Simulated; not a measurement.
Method: DFT PBE, scalar-relativistic, plane waves, PAW. Settings: cutoff 420 eV, Γ-centred meshes spaced at most about 0.3 Å⁻¹, and about 0.25 Å⁻¹ or finer for metals (2π included), Gaussian smearing. No spin polarisation.

All energies are static (0 K, no zero-point motion).

Two forms of Bi₂TeO₄ were relaxed alike.

A.

```yaml
crystal:
  lattice:
    - [6.07867, 0.00000, 0.00000]
    - [0.00000, 6.07867, 0.00000]
    - [0.00000, 0.00000, 3.21152]
  atoms:
    - { symbol: Bi, position: [0.50000, 0.00000, 0.50000] }
    - { symbol: Bi, position: [0.00000, 0.50000, 0.50000] }
    - { symbol: Te, position: [0.00000, 0.00000, 0.00000] }
    - { symbol: O, position: [0.25147, 0.25147, 0.00000] }
    - { symbol: O, position: [0.74853, 0.25147, 0.00000] }
    - { symbol: O, position: [0.74853, 0.74853, 0.00000] }
    - { symbol: O, position: [0.25147, 0.74853, 0.00000] }
```

B.

```yaml
crystal:
  lattice:
    - [1.93901, 1.11949, 8.59634]
    - [-1.93901, 1.11949, 8.59634]
    - [0.00000, -2.23897, 8.59634]
  atoms:
    - { symbol: Bi, position: [0.22762, 0.22762, 0.22762] }
    - { symbol: Bi, position: [0.77238, 0.77238, 0.77238] }
    - { symbol: Te, position: [0.00000, 0.00000, 0.00000] }
    - { symbol: O, position: [0.13534, 0.13534, 0.13534] }
    - { symbol: O, position: [0.86467, 0.86467, 0.86467] }
    - { symbol: O, position: [0.37363, 0.37363, 0.37363] }
    - { symbol: O, position: [0.62637, 0.62637, 0.62637] }
```

**Question.** Which form is favoured at zero pressure, and by what margin per atom?

**Answer.** B is lower, by 214 meV/atom. A has space group P4/mmm (No. 123), 17.0 Å³/atom and no gap on its mesh; B has space group R-3m (No. 166), 16.0 Å³/atom and no gap. Counting O atoms around Bi and Te (those within 1.25 times the shortest such distance or 1.15 times the sum of covalent radii, 1.27 where that leaves under three; a plus sign parts nearer from farther groups; the shortest distance is added where it exceeds 1.18 times the sum of covalent radii), A has Bi 8 from 2.7 Å, Te 4 and B has Bi 4+3, Te 6 from 2.5 Å. The denser one is the lower, and pressure would at first widen the difference. In A, Bi is surrounded by 8 O at 2.68 Å, 2 Bi at 3.21 Å and 4 Te at 3.44 Å; around Te lie 4 O at 2.16 Å, 2 Te at 3.21 Å and 8 Bi at 3.44 Å; around O lie 1 Te at 2.16 Å and 4 Bi at 2.68 Å. In B, Bi has 4 O at 2.37–2.38 Å and 3 O at 2.80 Å; Te has 6 O at 2.47 Å; O on its first site is surrounded by 4 Bi at 2.37–2.38 Å and 3 O at 2.76 Å; 1 more site not described. Both come from invented guesses. The lowest form computed isn't among them: it has space group I4/mmm (No. 139), 16.3 Å³/atom and lies 112 meV/atom below the best shown.

These runs have no spin–orbit coupling, which can matter for Bi and Te. Cells relaxed within their symmetry can be saddle points. Some types were kept out of the candidates beforehand, so the set may lack a known form.
